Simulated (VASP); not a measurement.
The system is Sc2C.

```
Sc C
1.0
     0.00000    2.82095    2.82095
     2.82095    0.00000    2.82095
     2.82095    2.82095    0.00000
Sc C
2 1
Direct
  0.75000 0.75000 0.75000
  0.25000 0.25000 0.25000
  0.00000 0.00000 0.00000
```

The cell was built by a generator and needn't be a form met in nature.

* Program: VASP 6.6.1
* Task: relaxation of cell and atoms
* Functional: PBEsol
* Dispersion: rVV10
* Potentials or basis: VASP PAW PBE potentials, release 64 (Sc_sv, C)
* Cutoff: 600 eV
* k mesh: 8 × 8 × 8
* Occupations: fermi-dirac, width 0.05 eV
* Spin: no spin polarisation

At the start: pressure -3.9 GPa; volume 14.97 Å³/atom.

**Question.** Where does the relaxation end?

**Answer.** Over 3 steps the energy falls by 6.1 meV/atom and the volume is 14.48 Å³/atom (-3.2 %); space group Fm-3m (No. 225, to 0.05 Å).

The path:
```csv
step,energy change (eV),largest force (eV/Å),pressure (GPa),volume (Å³)
1,0.0000,0.0000,-3.95,44.90
2,-0.0105,0.0000,2.81,42.54
3,-0.0183,0.0000,-0.01,43.45
```

Final structure:
```xyz
3
Lattice="0.0000 2.7903 2.7903 2.7903 0.0000 2.7903 2.7903 2.7903 0.0000" Properties=species:S:1:pos:R:3 pbc="T T T"
Sc    4.1854    4.1854    4.1854
Sc    1.3951    1.3951    1.3951
C     0.0000    0.0000    0.0000
```

Caveat: the PAW data sets were made with another functional, which shifts forces and pressure a little; pairwise dispersion overbinds metals, which lowers pressure and volume.

Run time: the VASP run behind this (3 atoms in its input) took 3.1 min of wall time on one MPI rank of Intel Xeon Platinum 8488C (Sapphire Rapids). Launch command: `mpirun -np 1 vasp_std > vasp.out`. The host was shared with other jobs.
